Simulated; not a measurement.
**Rb$_{2}$HfCl$_{6}$ in the program, settings compared**

The command:

```bash
dft run input.yaml --threads 1 --pin off --max-ram 2560MiB --backend cpu --events-out ev --progress --plain --runs-dir out
```

The input file (plane waves):

```yaml
crystal:
  lattice:
    - [0.0, 5.15007, 5.15007]
    - [5.15007, 0.0, 5.15007]
    - [5.15007, 5.15007, 0.0]
  atoms:
    - { symbol: Hf, position: [0.0, 0.0, 0.0] }
    - { symbol: Rb, position: [0.25, 0.25, 0.25] }
    - { symbol: Rb, position: [0.75, 0.75, 0.75] }
    - { symbol: Cl, position: [0.76, 0.24, 0.24] }
    - { symbol: Cl, position: [0.24, 0.76, 0.24] }
    - { symbol: Cl, position: [0.24, 0.76, 0.76] }
    - { symbol: Cl, position: [0.76, 0.24, 0.76] }
    - { symbol: Cl, position: [0.24, 0.24, 0.76] }
    - { symbol: Cl, position: [0.76, 0.76, 0.24] }
  symmetry: { tolerance: 0.0003 }
kpoints:
  mp_grid: { grid: [3, 3, 3], shift: [0, 0, 0] }
magnetization:
  spin_polarized: false
scf:
  occupations: { method: fermi_dirac }
hamiltonian:
  pseudopotentials: { kind: paw }
  xc: lda
basis:
  ecutwfc: 420
output:
  forces: true
  stress: true
  eigenvalues: true
```

Origin of the cell: a known structure type with other elements, at an estimated volume, so it need not be a known compound.

The smearing width isn't typed, so it takes its default of 0.1 eV.

Output of this run (shortened):

```
SCF iter   1: F=—  HF=-28100.373570 eV  Δρ=6.57e-3  dr2=1.72e-1
SCF iter   2: F=—  HF=-28100.334992 eV  Δρ=2.94e-3  dr2=1.67e-2
SCF iter   3: F=—  HF=-28100.331043 eV  Δρ=1.27e-3  dr2=3.69e-3
SCF iter   4: F=—  HF=-28100.330226 eV  Δρ=3.61e-4  dr2=4.10e-4
SCF iter   5: F=—  HF=-28100.330029 eV  Δρ=1.28e-4  dr2=4.93e-5
SCF iter   6: F=—  HF=-28100.329842 eV  Δρ=2.88e-5  dr2=3.74e-6
SCF iter   7: F=—  HF=-28100.329842 eV  Δρ=5.52e-6  dr2=1.75e-7
SCF iter   8: F=-28100.329842 eV  HF=-28100.329842 eV  Δρ=1.52e-6  dr2=1.33e-8
SCF 1 converged in 8 iterations: F = -28100.329842 eV  dr2 = 1.33e-8
SCF converged after 8 iterations
Free energy (F): -28100.329842 eV
Harris-Foulkes:  -28100.329842 eV  (|F-HF|=3.48e-9)
Internal energy: -28100.329842 eV  (E = F + TS)
E sigma→0 (E₀):  -28100.329842 eV
Entropy (-TS):   -0.000000 eV (-0.000 meV/atom)
Fermi energy:    3.992466 eV
--- Per-component energies (eV) ---
  E_band       = -678.076864
  E_kinetic    = 1765.600879
  E_local      = -12106.564454  (includes V_loc(G=0)·N_el)
  E_nonlocal   = -696.915589
  E_hartree    = 5136.442574
  E_xc         = -1187.266413
  E_vxc        = -1263.004675  (∫ρ·V_xc dr)
  E_paw        = -15482.394054  (= ΣΔE_a)
  E_vpaw       = 1349.925816  (= ΣTr[D̂ρ^β])
  E_aug_tail   = 0.000595  (compensation charges beyond the density's cutoff)
  E_ewald      = -5533.376091
  E_core_change = 4.142711  (= ΣΔE_core)
  E_smearing   = -0.000000  (= −TS)
  Σ components = -28100.329842   (vs F -28100.329842, Δ=0.00e0)
--- Forces (eV/Å), atoms counted from 1 ---
  atom   1  Hf    -0.000000    -0.000000    -0.000000
  atom   2  Rb     0.000000    -0.000000    -0.000000
[… 2 lines left out …]
  atom   5  Cl     0.000000    -0.472827    -0.000000
  atom   6  Cl     0.472827     0.000000    -0.000000
  atom   7  Cl    -0.000000     0.472827     0.000000
  atom   8  Cl     0.000000    -0.000000    -0.472827
  atom   9  Cl    -0.000000    -0.000000     0.472827
  max |Σ_I F_I| component: 1.51e-16 eV/Å
--- Stress (GPa, compression-positive) ---
       -3.204809       0.000000       0.000000
        0.000000      -3.204809      -0.000000
        0.000000      -0.000000      -3.204809
  P = ⅓ Tr σ = -3.2048 GPa (-32.048 kbar)
```

The same input was run again with these changes:

1. `basis.ecutwfc` 420 → "58.8 Ry"
2. `kpoints.mp_grid.grid` [3, 3, 3] → [2, 2, 2]; typed moments: none
3. `scf.occupations.method` fermi_dirac → gaussian; `scf.occupations.width` default → 0.025; `scf.mixing.algorithm` default → broyden; `scf.mixing.beta` default → 0.05; `scf.mixing.ndim` default → 2
4. `crystal.lattice` scaled; `scf.max_iter` default → 100

| run | end | SCF iterations | P (GPa) | max force component (eV/Å) | moment (μB) | ΔE(σ→0) (meV/atom) |
| --- | --- | --- | --- | --- | --- | --- |
| base | converged | 8 | -3.20 | 0.473 | – | 0 |
| 1 | converged | 8 | -3.21 | 0.473 | – | -0.50 |
| 2 | converged | 8 | -3.11 | 0.483 | – | 4.79 |
| 3 | converged | 32 | -3.20 | 0.473 | – | 0.00 |
| 4 | converged | 18 | -0.43 | 0.376 | – | – |

Energies are compared only where functional, datasets, charge and starting cell are the same.

Not properties of the system: run 2 (too coarse or loose: `kpoints.mp_grid.grid` = [2, 2, 2]), run 4 (a lattice typed in bohr).

Caveats of the base run: no spin-orbit coupling, though heavy elements are present.

Run 4: no moments, though an odd count or open d shells may carry them.

Time of the base run: 3.9 s on 1 thread of Arm Neoverse V1, with other jobs on the host, peak memory 0.45 GiB, from the program's own first density.
